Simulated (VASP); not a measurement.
# MnF₂: magnetic anisotropy, by functional

MnF₂, P4_2/mnm (no. 136), 6 atoms in the cell.

| Functional | Largest energy difference between the axes (meV per magnetic atom) | Spin moment (muB per cell) | Time (s) |
|---|---|---|---|
| PBE | 0.00 | 0.00 | 117 |
| PBEsol | 0.00 | 0.00 | 152 |

Limits: Only antiparallel moments were run, and another order may be the real one; the mesh and smearing weren't varied, so small differences aren't settled; the dipole interaction of the moments (shape anisotropy) isn't included; these are results with U (4 eV on Mn d).

## Input of the first row

INCAR.step1:
```
PREC = Accurate
ENCUT = 450
EDIFF = 1E-8
NELM = 200
ALGO = Normal
ISMEAR = 0
SIGMA = 0.05
LREAL = F
LASPH = T
LMAXMIX = 4
LORBIT = 11
LWAVE = F
LCHARG = T
GGA = PE
GGA_COMPAT = F
ISYM = 2
LDAU = T
LDAUTYPE = 2
LDAUL = 2 -1
LDAUU = 4 0
LDAUJ = 0 0
LDAUPRINT = 1
ISPIN = 2
MAGMOM = 5 -5 0 0 0 0
NBANDS = 39
```

INCAR.step2, as INCAR.step1 but for:
```
- LCHARG = T
- ISPIN = 2
- MAGMOM = 5 -5 0 0 0 0
- NBANDS = 39
+ LCHARG = F
+ LSORBIT = T
+ LORBMOM = T
+ MAGMOM = 0 0 5 0 0 -5 0 0 0 0 0 0 0 0 0 0 0 0
+ SAXIS = 0 0 1
+ ICHARG = 11
+ NBANDS = 78
```

INCAR.step3, as INCAR.step2 but for:
```
- SAXIS = 0 0 1
+ SAXIS = 1 0 0
```

KPOINTS:
```
k-points
0
Gamma
  5 5 7
```

POSCAR:
```
MnF2
1.0
    4.8738000000      0.0000000000      0.0000000000
    0.0000000000      4.8738000000      0.0000000000
    0.0000000000      0.0000000000      3.3107000000
Mn F
2 4
Direct
    0.5000000000      0.5000000000      0.5000000000
    0.0000000000      0.0000000000      0.0000000000
    0.8053000000      0.1947000000      0.5000000000
    0.6947000000      0.6947000000      0.0000000000
    0.1947000000      0.8053000000      0.5000000000
    0.3053000000      0.3053000000      0.0000000000
```

Commands (each step's output is kept before the next begins):
```
cat potpaw_PBE.64/Mn_pv/POTCAR potpaw_PBE.64/F/POTCAR > POTCAR
cp INCAR.step1 INCAR
mpirun -np 4 vasp_std > vasp.out
cp INCAR.step2 INCAR
mpirun -np 4 vasp_ncl > vasp.out
cp INCAR.step3 INCAR
mpirun -np 4 vasp_ncl > vasp.out
```

Changes of the last row against the first:
```
(all steps)
- GGA = PE
+ GGA = PS
```

VASP 6.6.1 took 117 s on 4 cores (Intel Xeon Platinum 8559C (Emerald Rapids)), a shared host.
